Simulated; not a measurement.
# Energy ranking of Sm3O structures

Level of theory: DFT PBE, scalar-relativistic, plane waves, PAW, and for the lanthanide a 4f-in-core norm-conserving potential. All cells share a 690 eV cutoff and Γ-centred k meshes spaced at most about 0.3 Å⁻¹ (about 0.25 or finer for metals, 2π included). No spin polarisation.

Formation energies are uncorrected and refer to the elements' standard structures at the same level (O₂ as a molecule).

Temperature and zero-point effects are left out. Only the structures computed here compete, so a lower one can exist. In I4/mmm, Im-3m, Pm-3m, P6/mmm, Fm-3m an odd number of valence electrons (the lanthanide is held trivalent, its 4f shell in the core) allows no gap without spin; another valence of the lanthanide, a larger cell or a magnetic state could open one.

Invented guesses were relaxed alike, and ends that match in structure were merged. ΔE counts from the first row. Coordination counts Sm atoms around O (those within 1.25 times the shortest such distance or 1.15 times the sum of covalent radii, 1.27 where that leaves under three; a plus sign parts nearer from farther groups; the shortest distance is added where it exceeds 1.18 times the sum of covalent radii). The ends were matched against large subsets of the Crystallography Open Database and the Materials Project, so a missing match doesn't prove that a structure is unreported.

```
#         reached from          type and space group  atoms  Å³/atom      coordination  ΔE (meV/atom)  gap on mesh (eV)  in databases
1  Pm3Sc type (I4/mmm)              I4/mmm (No. 139)      4     26.4               O 4              0              0.00      no match
2          random cell               Im-3m (No. 229)      4     24.2               O 6             77              0.00      no match
3   Re3Ir type (Pm-3m)               Pm-3m (No. 221)      4     23.9   O 12 from 3.2 Å            110              0.00      no match
4          random cell              P6/mmm (No. 191)      4     26.6               O 6            158              0.00      no match
5   NdAu3 type (Fm-3m)  BiF3 (D0_3), Fm-3m (No. 225)      4     25.4  O 8+6 from 3.2 Å            337              0.00      no match
```

The lowest: Space group I4/mmm (No. 139), tetragonal, a = 3.999 Å, c = 13.197 Å. Around Sm on a site of symmetry -4m2 lie 4 Sm at 2.83 Å, 4 O at 3.86 Å and 8 Sm at 3.86–4.00 Å; Sm on a site of symmetry 4/mmm has 4 O at 2.83 Å and 12 Sm at 3.86–4.00 Å; around O lie 4 Sm at 2.83 Å. Its energy over the elements is −0.05 eV/atom. Whether it is stable depends on the other phases of the system, which aren't compared here. An observed structure of this formula, if there is one, may be missing.

```cif
data_structure
_symmetry_space_group_name_H-M 'I4/mmm'
_symmetry_Int_Tables_number 139
_cell_length_a 3.9987
_cell_length_b 3.9987
_cell_length_c 13.1968
_cell_angle_alpha 90.000
_cell_angle_beta 90.000
_cell_angle_gamma 90.000
_cell_volume 211.02
loop_
_atom_site_label
_atom_site_type_symbol
_atom_site_symmetry_multiplicity
_atom_site_Wyckoff_symbol
_atom_site_fract_x
_atom_site_fract_y
_atom_site_fract_z
_atom_site_occupancy
Sm1 Sm 4 d 0.00000 0.50000 0.25000 1
Sm2 Sm 2 b 0.50000 0.50000 0.00000 1
O1 O 2 a 0.00000 0.00000 0.00000 1
```

The second: Space group Im-3m (No. 229), cubic, a = 5.781 Å. Around Sm lie 2 O at 2.89 Å, 4 Sm at 2.89 Å, 4 O at 4.09 Å and 8 Sm at 4.09 Å; around O lie 6 Sm at 2.89 Å. Counting Sm atoms around O, the first has O 4 and the second has O 6. Cells relaxed within their symmetry can be saddle points.

```cif
data_structure
_symmetry_space_group_name_H-M 'P 1'
_symmetry_Int_Tables_number 1
_cell_length_a 5.0068
_cell_length_b 5.0068
_cell_length_c 5.0068
_cell_angle_alpha 109.471
_cell_angle_beta 109.471
_cell_angle_gamma 109.471
_cell_volume 96.62
loop_
_atom_site_label
_atom_site_type_symbol
_atom_site_fract_x
_atom_site_fract_y
_atom_site_fract_z
_atom_site_occupancy
Sm1 Sm 0.00000 0.50000 0.50000 1
Sm2 Sm 0.50000 0.00000 0.50000 1
Sm3 Sm 0.50000 0.50000 0.00000 1
O1 O 0.00000 0.00000 0.00000 1
```

Some structure types and database cells were kept out of the candidates from the start, so a known form may be missing.

The lanthanide is trivalent by construction, without f bands, f moments or other valences. The reference runs of the other elements, and any phases without the lanthanide, used 420 eV, which shifts energies against them by under 10 meV/atom. The lanthanide's reference is the lowest of its hcp, dhcp and fcc cells.
